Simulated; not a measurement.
TiO₂, TiS₂, TiSe₂, TiTe₂: one prototype (1T monolayer), with O, S, Se, Te on the same site. Each was relaxed with r2SCAN, and the gaps are read on those cells (d direct, i indirect). No spin polarisation and no zero-point or thermal terms; whether a cell exists isn't addressed.

```json
{"compound": "TiO2", "a (Å)": "2.973", "gap, PBE (eV)": "2.78 i (K–Γ (0.60) → Γ)", "gap, r2SCAN (eV)": "3.14 i ((0.146, 0.151, 0) → Γ)", "gap, HSE06 (eV)": "4.35 i ((0.146, 0.151, 0) → Γ)"}
{"compound": "TiSe2", "a (Å)": "3.556", "gap, PBE (eV)": "none (overlap 0.40)", "gap, r2SCAN (eV)": "none (overlap 0.18)", "gap, HSE06 (eV)": "0.15 i (Γ → M)"}
{"compound": "TiTe2", "a (Å)": "3.788", "gap, PBE (eV)": "none (overlap 0.47)", "gap, r2SCAN (eV)": "none (overlap 0.43)", "gap, HSE06 (eV)": "–"}
```

(1) Fill in the row for TiS₂.

## Answers

(1)
```csv
compound,a (Å),"gap, PBE (eV)","gap, r2SCAN (eV)","gap, HSE06 (eV)"
TiS2,3.425,0.13 i (Γ → M),0.35 i (Γ → M),0.84 i (Γ → M)
```
Ti has 6 S at 2.42 Å; S has 3 Ti at 2.42 Å.

Spin-orbit coupling is left out, which matters wherever the heavy atoms make up the band edges.

Where bands overlap the cell is a metal at that level, and these k meshes limit energies, forces and stress. Overlaps of a few tenths of an eV in semilocal functionals can be an artefact that a hybrid or GW lifts.

Where an edge lies off the special points, it is a point of the mesh or the k point where a search put PBE's edge or least direct gap, reused for the other functionals, whose own edges may lie a little apart; PBE's own value is read along its path and can be a few hundredths of an eV high.

Coordinates of k points refer to the reciprocal vectors of the primitive cell of the runs.

The meshes of the hybrids are coarse, so their gaps aren't converged to the digits shown.

Cost: 19 timed runs behind this (inputs of 3 atoms) needed 3.7 to 41 s of wall time each (median 10 s), on 2 threads of AMD EPYC 7R13 (Zen 3), plus one NVIDIA H100 GPU for 11 of the runs. Of these: PBE band structure (4 runs), 3.7 to 7.2 s each on 2 threads; HSE06 single point (3 runs), 22 to 41 s each on one NVIDIA H100 GPU, with 2 threads. The times give a sense of scale, and aren't a controlled comparison. The hosts were shared with other jobs. The program was a development build.
